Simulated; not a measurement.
These are results of DFT PBE, scalar-relativistic, plane waves, PAW, and for the lanthanide a 4f-in-core norm-conserving potential, in the program, not measurements. All cells share a 770 eV cutoff and Γ-centred k meshes spaced at most about 0.3 Å⁻¹ (about 0.25 or finer for metals, 2π included). No spin polarisation.

Each guess is relaxed in cell and atoms at zero pressure, on a coarse mesh first where it starts far from rest and then on a converged one. The steps can't lower the symmetry of the start, but it can rise. Energies are static (0 K, no zero-point motion).

Two unrelaxed guesses for ErTl3Br:

A.

```xyz
5
Lattice="3.6717 2.1199 3.8067 -3.6717 2.1199 3.8067 0.0000 -4.2398 3.8067" Properties=species:S:1:pos:R:3 pbc="T T T"
Er    0.0000    0.0000    5.7101
Tl    0.0000   -2.1199    1.9034
Tl    1.8359    1.0599    1.9034
Tl   -1.8359    1.0599    1.9034
Br    0.0000    0.0000    0.0000
```

B.

```xyz
5
Lattice="5.3840 0.0000 0.0000 0.0000 5.3840 0.0000 0.0000 0.0000 5.3840" Properties=species:S:1:pos:R:3 pbc="T T T"
Er    0.0000    0.0000    0.0000
Tl    2.6920    0.0000    2.6920
Tl    0.0000    2.6920    2.6920
Tl    2.6920    2.6920    0.0000
Br    2.6920    2.6920    2.6920
```

Question: Where do they end, and which end is lower?

Answer: A ends lower, by 296 meV/atom. A: R-3m at 35.6 Å³/atom → R-3m at 40.1 Å³/atom; B: Pm-3m at 31.2 Å³/atom → Pm-3m (antiperovskite type) at 40.5 Å³/atom. Counting Er or Tl atoms around Br (for each partner element, those within 1.25 times its shortest distance or 1.15 times the sum of covalent radii, where it is the nearest in units of that sum or under 1.3; the shortest distance is added where it exceeds 1.18 times the sum of covalent radii), the end of A has Br 6 from 3.3 Å and the end of B has Br 6. End of A. Conventional cell: a = 6.521 Å, c = 16.339 Å. Er has 6 Tl at 3.26 Å; around Tl lie 2 Er at 3.26 Å, 4 Tl at 3.26 Å and 2 Br at 3.31 Å; Br is surrounded by 6 Tl at 3.31 Å. End of B. Conventional cell: a = 5.874 Å. Er has 12 Tl at 4.15 Å; around Tl lie 2 Br at 2.94 Å, 4 Er at 4.15 Å and 8 Tl at 4.15 Å; Br is surrounded by 6 Tl at 2.94 Å.

Ends held by symmetry can be saddle points. Neither end is the lowest form computed: that has space group P4/mmm (No. 123) and lies 89 meV/atom below the better end. Spin–orbit coupling, which can matter for Tl, is left out. Some structure types and database cells were kept out of the candidates from the start, so a known form may be missing.

The lanthanide is trivalent by construction, without f bands, f moments or other valences.
